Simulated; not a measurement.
# Relaxing KMgH₃

Level of theory: DFT PBE, scalar-relativistic, plane waves, PAW. Cutoff 420 eV, Γ-centred k mesh, Gaussian smearing, no spin polarisation in the final step.

The start puts KMgH₃ on the ilmenite structure type (R-3, No. 148), with K in place of Ti, Mg in place of Fe, H in place of O, at a guessed volume.

```
K Mg H
1.0
     2.75441    1.59026    5.08541
    -2.75441    1.59026    5.08541
     0.00000   -3.18052    5.08541
K Mg H
2 2 6
Direct
  0.85355 0.85355 0.85355
  0.14645 0.14645 0.14645
  0.64458 0.64458 0.64458
  0.35542 0.35542 0.35542
  0.77860 0.04915 0.43770
  0.04915 0.43770 0.77860
  0.43770 0.77860 0.04915
  0.22140 0.95085 0.56230
  0.95085 0.56230 0.22140
  0.56230 0.22140 0.95085
```

Steps on the 6×6×6 mesh (10 atoms). 7 of 7 steps are shown, and the free energy counts from the last. Trial steps that were taken back and renewals of the plane-wave basis can be among the rows.

```csv
step,ΔF (meV/atom),V (Å³/atom),P (GPa),largest force component (eV/Å)
1,468.5,13.37,6.03,1.920
2,203.7,13.85,2.36,1.145
3,57.0,14.01,1.51,0.471
4,9.8,14.27,1.31,0.345
5,3.9,14.70,0.42,0.129
6,1.5,14.89,0.09,0.032
7,0.0,14.89,0.17,0.032
```

A final relaxation ran on a 6×6×6 mesh. The relaxed crystal, R-3 (No. 148):

Space group R-3:H (No. 148). a = 5.485 Å, b = 5.485 Å, c = 17.291 Å, α = 90.00°, β = 90.00°, γ = 120.00°
| atom | site | symmetry | x | y | z |
| --- | --- | --- | --- | --- | --- |
| K | 6c | 3. | 0.0000 | 0.0000 | 0.1308 |
| Mg | 6c | 3. | 0.3333 | 0.6667 | 0.0046 |
| H | 18f | 1 | 0.2527 | 0.9278 | 0.2675 |

```json
{"Volume per atom": "15.02 Å³", "Density": "1.47 g/cm³", "Energy over the elements": "-0.195 eV/atom", "Gap on the 6×6×6 mesh": "3.35 eV"}
```

Energies over the elements count from the elements' standard structures at the same level (H₂ as a molecule), with no empirical corrections.

The final run used a 6×6×6 mesh on its 10-atom cell and 0.02 eV smearing.

Symmetry constrained the relaxation, so the result can be a saddle point.

Cost: 3 runs of about 3.3 core-minutes in all, on Arm Neoverse N1 (shared hosts).